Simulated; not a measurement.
The elements of this relaxed trial crystal are hidden behind letters.

```
lattice vectors (Å)
   5.9933    0.0000    0.0000
   0.0000    5.9933    0.0000
   0.0000    0.0000    5.9933
fractional positions
X 0.7441 0.7441 0.2559
X 0.2559 0.7441 0.7441
X 0.7441 0.2559 0.7441
X 0.2559 0.2559 0.2559
Z 0.0000 0.0000 0.0000
Q 0.5000 0.0000 0.5000
Q 0.0000 0.5000 0.5000
Q 0.5000 0.5000 0.0000
```

The calculation used DFT PBE, scalar-relativistic, plane waves, PAW. The final run on the 8-atom cell used 420 eV, a Γ-centred 6×6×6 mesh, 0.02 eV smearing and no spin polarisation.

- Space group: P-43m (No. 215)
- Conventional cell: a = 5.993 Å
- Volume per atom: 26.91 Å³
- Density: 4.82 g/cm³
- Formation energy: −0.647 eV/atom
- Gap on the 6×6×6 mesh of the 8-atom cell: 0.87 eV

Energies are uncorrected and count from the elements' standard states at the same level.

Question: X is a d-block element of period 5, Z is a p-block element of period 4 and Q is a p-block element of period 3. Which elements are they?

Answer: X = Cd, Z = Se, Q = S, so the formula is Cd4SeS3. Density times volume gives a mean mass of 4.82 × 26.91/1.6605 = 78.1 u per atom, and this set has 78.1 u. Cd is surrounded by 3 S at 2.58 Å and 1 Se at 2.66 Å; around Se lie 4 Cd at 2.66 Å; S has 4 Cd at 2.58 Å. Other sets within the hints have nearly the same mass, so mass alone doesn't settle it; this one was computed.

Kohn–Sham gaps at this level usually fall short of measured ones. A structure relaxed within its symmetry needn't be a true minimum.

Of two of the runs behind this (PBE cell relaxation; inputs of 8 atoms), the shorter took 7.7 s of wall time and the longer 50 s, on one thread of Intel Xeon 6975P-C (Granite Rapids). Launch command: `dft run input.yaml --threads 1 --pin off --max-ram 2560MiB --backend cpu --events-out ev --progress --plain --runs-dir out`. The hosts were shared, so the times are rough. The program was a development build.
